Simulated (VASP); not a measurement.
# Find the fault: AgBr, ionisation energy of a molecule

AgBr, molecule in box, 2 atoms in the cell. LDA; PAW potentials Br, Ag (LDA set).

The run ends normally, but its results are wrong: vertical ionisation energy 8.224 in place of 9.914 eV.

The input:

INCAR.step1:
```
SYSTEM = AgBr
PREC = Accurate ; ENCUT = 320
EDIFF = 1E-6 ; ISMEAR = 0
SIGMA = 0.01 ; LREAL = .False.
LASPH = .True. ; ALGO = Normal
NELM = 120 ; LWAVE = .False.
LCHARG = .False. ; GGA = CA
ISYM = 0 ; IDIPOL = 4
DIPOL = 0.5 0.5 0.5 ; LDIPOL = .True.
EPSILON = 78.4
```

INCAR.step2, as INCAR.step1 but for:
```
- NELM = 120
+ NELM = 200
+ ISPIN = 2
+ MAGMOM = 0.50 0.50
+ NUPDOWN = 1
+ NELECT = 17.0
```

KPOINTS:
```
Automatic mesh
0
Gamma
  1 1 1
  0 0 0
```

POSCAR:
```
AgBr
1.0
   11.9900000000      0.0000000000      0.0000000000
    0.0000000000     11.9900000000      0.0000000000
    0.0000000000      0.0000000000     11.9900000000
Br Ag
1 1
Direct
    0.5831728754      0.4705085485      0.5419577179
    0.4168271246      0.5294914515      0.4580422821
```

Commands (each step's output is kept before the next begins):
```
cat potpaw_LDA.64/Br/POTCAR potpaw_LDA.64/Ag/POTCAR > POTCAR
cp INCAR.step1 INCAR
mpirun -np 4 vasp_gam > vasp.out
rm WAVECAR CHG
cp INCAR.step2 INCAR
mpirun -np 4 vasp_gam > vasp.out
```

## Answer

Cause: EPSILON of water typed for a molecule in vacuum. EPSILON is the medium's dielectric constant, by which VASP divides its corrections.

Changes that mend it:
```
(all steps)
- EPSILON = 78.4
```

The working inputs serve as the yardstick here. Their own meshes and cutoffs needn't be converged.

Run times: 3 timed runs behind this (inputs of 2 atoms) needed 25 s to 13 min of wall time each, on 4 MPI ranks of Intel Xeon 6975P-C (Granite Rapids). Of these: LDA relaxation, 13 min. The hosts were shared with other jobs.
